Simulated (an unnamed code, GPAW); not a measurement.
AlGa$_{3}$N$_{4}$: GLLB-SC, run from Python

These are simulated results from GPAW 26.7.0, not measurements. The cell was built from a prototype and was relaxed with r2SCAN in plane waves (unnamed code). It may be hypothetical. All runs are without spin polarisation.

Space group P-43m (No. 215), cubic; conventional cell a = 4.465 Å, 11.13 Å³ an atom. Al is surrounded by 4 N at 1.89 Å; N is surrounded by 1 Al at 1.89 Å and 3 Ga at 1.95 Å; Ga is surrounded by 4 N at 1.95 Å.

GLLB-SC is a model potential. Its fundamental gap is the Kohn-Sham gap plus a derivative discontinuity, which the script evaluates at the band edges among the listed k points. Its total energy isn't variational and serves nothing here.

The script, run.py:

```python
import json
from ase import Atoms
from gpaw import GPAW, PW, FermiDirac

atoms = Atoms(['Al', 'N', 'Ga', 'N', 'Ga', 'N', 'Ga', 'N'],
              cell=[[4.465464, -0.0, -0.0], [-0.0, 4.465464, 0.0], [-0.0, 0.0, 4.465464]],
              scaled_positions=[[-0.0, -0.0, 0.0], [0.244659, 0.244659, 0.244659], [0.5, 0.5, 0.0], [0.755341, 0.755341, 0.244659], [0.5, -0.0, 0.5], [0.755341, 0.244659, 0.755341], [-0.0, 0.5, 0.5], [0.244659, 0.755341, 0.755341]],
              pbc=True)
calc = GPAW(mode=PW(400), xc='GLLBSC', kpts={'size': (4, 4, 4), 'gamma': True},
            occupations=FermiDirac(0.02), maxiter=100, legacy_gpaw=True, txt='gpaw.txt')
atoms.calc = calc
res = {'energy': atoms.get_potential_energy(force_consistent=True)}
res['electrons'] = calc.get_number_of_electrons()
res['k'] = calc.get_ibz_k_points().tolist()
res['levels'] = [calc.get_eigenvalues(kpt=i).tolist() for i in range(len(res['k']))]
points = [[0.0, 0.0, 0.0], [0.0, 0.5, 0.0], [0.5, 0.5, 0.0], [0.5, 0.5, 0.5]]
bands = calc.fixed_density(kpts=points, symmetry='off', nbands=round(res['electrons']) // 2 + 6, convergence={'bands': -2}, txt='bands.txt')
res['points'] = [bands.get_eigenvalues(kpt=i).tolist() for i in range(len(points))]
homo, lumo = bands.get_homo_lumo()
potential = calc.hamiltonian.xc.response.calculate_discontinuity_potential(homo, lumo)
res['discontinuity'] = bands.hamiltonian.xc.response.calculate_discontinuity(potential)
json.dump(res, open('results.json', 'w'))
print('free energy (eV):', round(res['energy'], 5))
```

Command: `python run.py`.

The log gpaw.txt, trimmed of paths, versions and times, then the last line on the terminal. An iter line gives the energy in eV and the logarithms of the changes of orbitals (plane waves alone) and density (c: converged):

```
___ ___ ___ _ _ _
 |   |   |_  | | | |

 | | | | | . | | | |

 |__ |  _|___|_____|  26.7.0
 |___|_|

Input parameters:
  kpts: {gamma: True,
         size: (4, 4, 4)}
  maxiter: 100
  mode: {ecut: 400.0,
         name: pw}
  occupations: {fixmagmom: False,
                name: fermi-dirac,
                width: 0.02}
  xc: GLLBSC

System changes: positions, numbers, cell, pbc, initial_charges, initial_magmoms

Initialize ...

species:
  Al:
    name:    Aluminium
    Z:       13.0
    valence: 3
    core:    10
    charge:  0.0  # [|e|]
    compensation charges:
      type: gauss
      rc: 0.34  # [Å]
      lmax: 2
    cutoffs:
      filter: 1.91  # [Å]
      core: 2.36  # [Å]
    projectors
    | kind |    occ | energy [eV] | rcut [Å] |

    |------|--------|-------------|----------|

    |   3s |  2.000 |      -7.950 |    1.085 |

    |   3p |  1.000 |      -3.225 |    1.085 |

    |    s |        |      19.261 |    1.085 |

    |    p |        |      23.986 |    1.085 |

    |    d |        |       0.000 |    1.085 |

    Using partial waves for Al as LCAO basis

  N:
    name:    Nitrogen
    Z:       7.0
    valence: 5
    core:    2
    charge:  0.0  # [|e|]
    compensation charges:
      type: gauss
      rc: 0.18  # [Å]
      lmax: 2
    cutoffs:
      filter: 1.11  # [Å]
      core: 0.96  # [Å]
    projectors
    | kind |    occ | energy [eV] | rcut [Å] |

    |------|--------|-------------|----------|

    |   2s |  2.000 |     -22.351 |    0.603 |

    |   2p |  3.000 |     -10.227 |    0.529 |

    |    s |        |       4.860 |    0.603 |

    |    p |        |      16.985 |    0.529 |

    |    d |        |       0.000 |    0.577 |

    Using partial waves for N as LCAO basis

  Ga:
    name:    Gallium
    Z:       31.0
    valence: 3
    core:    28
    charge:  0.0  # [|e|]
    compensation charges:
      type: gauss
      rc: 0.37  # [Å]
      lmax: 2
    cutoffs:
      filter: 2.06  # [Å]
      core: 4.02  # [Å]
    projectors
    | kind |    occ | energy [eV] | rcut [Å] |

    |------|--------|-------------|----------|

    |   4s |  2.000 |      -9.380 |    1.164 |

    |   4p |  1.000 |      -3.146 |    1.164 |

    |    s |        |      17.831 |    1.164 |

    |    p |        |      24.065 |    1.164 |

    |    d |        |       0.000 |    1.164 |

    Using partial waves for Ga as LCAO basis

Reference energy: -171023.822335  # eV

Spin-paired calculation

Convergence criteria:
 Maximum [total energy] change in last 3 cyles: 0.0005 eV / valence electron
 Maximum integral of absolute [dens]ity change: 0.0001 electrons / valence electron
 Maximum integral of absolute [eigenst]ate change: 4e-08 eV^2 / valence electron
 Maximum number of scf [iter]ations: 100
 (Square brackets indicate name in SCF output, whereas a 'c' in
 the SCF output indicates the quantity has converged.)

Symmetries present (total): 24

  ( 1  0  0)  ( 1  0  0)  ( 1  0  0)  ( 1  0  0)  ( 0  1  0)  ( 0  1  0)
  ( 0  1  0)  ( 0  0  1)  ( 0  0 -1)  ( 0 -1  0)  ( 1  0  0)  ( 0  0  1)
  ( 0  0  1)  ( 0  1  0)  ( 0 -1  0)  ( 0  0 -1)  ( 0  0  1)  ( 1  0  0)

  ( 0  1  0)  ( 0  1  0)  ( 0  0  1)  ( 0  0  1)  ( 0  0  1)  ( 0  0  1)
[... 8 lines left out ...]
  ( 0  0 -1)  (-1  0  0)  ( 0  1  0)  ( 0  0  1)  ( 0  0 -1)  ( 0 -1  0)
  ( 1  0  0)  ( 0  0  1)  ( 0  0 -1)  ( 0 -1  0)  ( 0  1  0)  ( 0  0  1)

64 k-points: 4 x 4 x 4 Monkhorst-Pack grid + [1/8,1/8,1/8]
10 k-points in the irreducible part of the Brillouin zone
       k-points in crystal coordinates                weights
   0:     0.00000000    0.00000000    0.00000000          1/64
   1:     0.25000000    0.00000000    0.00000000          6/64
   2:     0.25000000    0.25000000    0.00000000         12/64
   3:     0.25000000    0.25000000    0.25000000          8/64
   4:     0.50000000    0.00000000    0.00000000          3/64
   5:     0.50000000    0.25000000    0.00000000         12/64
   6:     0.50000000    0.25000000    0.25000000         12/64
   7:     0.50000000    0.50000000    0.00000000          3/64
   8:     0.50000000    0.50000000    0.25000000          6/64
   9:     0.50000000    0.50000000    0.50000000          1/64

Wave functions: Plane wave expansion
  Cutoff energy: 400.000 eV
  Number of coefficients (min, max): 1596, 1647
  Pulay-stress correction: 0.000000 eV/Ang^3 (de/decut=0.000000)
  Using FFTW library
  ScaLapack parameters: grid=1x1, blocksize=None
  Wavefunction extrapolation:
    Improved wavefunction reuse through dual PAW basis

Occupation numbers: Fermi-Dirac:
  width: 0.0200  # eV

Eigensolver
   Davidson(niter=2)

Densities:
  Coarse grid: 21*21*21 grid
  Fine grid: 42*42*42 grid
  Total Charge: 0.000000

Density mixing:
  Method: separate
  Backend: msr1
  Linear mixing parameter: 0.05
  old densities: 10
  Width of damping distribution: 1.1
  Damping of long wavelength oscillations: 20

Hamiltonian:
  XC and Coulomb potentials evaluated on a 42*42*42 grid
  Using the GLLBSC Exchange-Correlation functional
  External potential:
    NoExternalPotential

XC parameters: GLLBSC functional being used consists of
  -----------------------------------------------------------------------
  | Weight | Module     | Description                                   |

  -----------------------------------------------------------------------
  |  1.000 | SCREENING  | GGA_X_PBE_SOL with 2 nearest neighbor stencil |

  |  1.000 | RESPONSE   | eps=0.0500 eV                                 |

  |  1.000 | XC         | GGA_C_PBE_SOL with 2 nearest neighbor stencil |

  -----------------------------------------------------------------------

Total number of cores used: 1

Number of atoms: 8
Number of atomic orbitals: 32
Number of bands in calculation: 24
Number of valence electrons: 32
Bands to converge: occupied

... initialized

Initializing position-dependent things.

Density initialized from atomic densities
Creating initial wave functions:
  24 bands from LCAO basis set

    .----------.
   /|          |

  / | N        |

 *  |     N    |

 | Ga          |

 |  .-------N--.
 | /N  Gaa    /
 |/          /
 Al---------*
Positions:
   0 Al     0.000000    0.000000    0.000000    ( 0.0000,  0.0000,  0.0000)
   1 N      1.092516    1.092516    1.092516    ( 0.0000,  0.0000,  0.0000)
   2 Ga     2.232732    2.232732    0.000000    ( 0.0000,  0.0000,  0.0000)
   3 N      3.372948    3.372948    1.092516    ( 0.0000,  0.0000,  0.0000)
   4 Ga     2.232732    0.000000    2.232732    ( 0.0000,  0.0000,  0.0000)
   5 N      3.372948    1.092516    3.372948    ( 0.0000,  0.0000,  0.0000)
   6 Ga     0.000000    2.232732    2.232732    ( 0.0000,  0.0000,  0.0000)
   7 N      1.092516    3.372948    3.372948    ( 0.0000,  0.0000,  0.0000)

Unit cell:
           periodic     x           y           z      points  spacing
  1. axis:    yes    4.465464   -0.000000   -0.000000    21     0.2126
  2. axis:    yes   -0.000000    4.465464    0.000000    21     0.2126
  3. axis:    yes   -0.000000    0.000000    4.465464    21     0.2126

  Lengths:   4.465464   4.465464   4.465464
  Angles:   90.000000  90.000000  90.000000

Effective grid spacing dv^(1/3) = 0.2126

iter:   1   -57.011185
iter:   2   -55.831325   -1.33  -0.51
iter:   3   -44.716520   +0.04  -0.55
iter:   4   -45.427168   -1.58  -1.26
iter:   5   -46.524352   -1.04  -1.39
iter:   6   -45.064866   -1.40  -1.31
iter:   7   -45.040466   -2.29  -2.15
iter:   8   -45.074345   -3.31  -2.82
iter:   9   -45.099706   -4.77  -2.80
iter:  10   -45.105660   -5.51  -3.11
iter:  11   -45.111144c  -5.35  -3.46
iter:  12   -45.108983c  -7.21  -3.98
iter:  13   -45.109062c  -8.46c -4.51c

Converged after 13 iterations.

Energy contributions relative to reference atoms: (reference = -171023.822335)

Kinetic:        +82.795167
Potential:      -59.143023
External:        +0.000000
XC:             -68.932504
Entropy (-ST):   -0.000000
Local:           +0.171298
SIC:             +0.000000
--------------------------
Free energy:    -45.109062
Extrapolated:   -45.109062

GLLBSC response reference energy: 4.53453 eV (from HOMO)

Showing only first 2 kpts
 Kpt  Band  Eigenvalues  Occupancy
  0    14      4.53468    2.00000
  0    15      4.53468    2.00000
  0    16      7.01774    0.00000
  0    17      8.61369    0.00000

  1    14      4.18869    2.00000
  1    15      4.18919    2.00000
  1    16      8.50389    0.00000
  1    17      9.24600    0.00000

Fermi level: 5.40879

Gap: 2.483 eV
Transition (v -> c):
  (s=0, k=0, n=15, [0.00, 0.00, 0.00]) -> (s=0, k=0, n=16, [0.00, 0.00, 0.00])
No difference between direct/indirect transitions

free energy (eV): -45.10906
```

The gap in the log is over the mesh alone; results.json adds the listed points. GLLB-SC gives a gap of 3.48 eV (2.483 eV Kohn-Sham over the listed points plus 0.999 eV discontinuity). On the same cell, plane-wave PBE (unnamed code, 6×6×6 k points and the special points) gives a gap of 2.36 eV and r2SCAN a gap of 2.82 eV; on shared hosts these took about 6.2 and 16 core-seconds on the 8-atom cell. Semilocal gaps usually lie below measured ones.
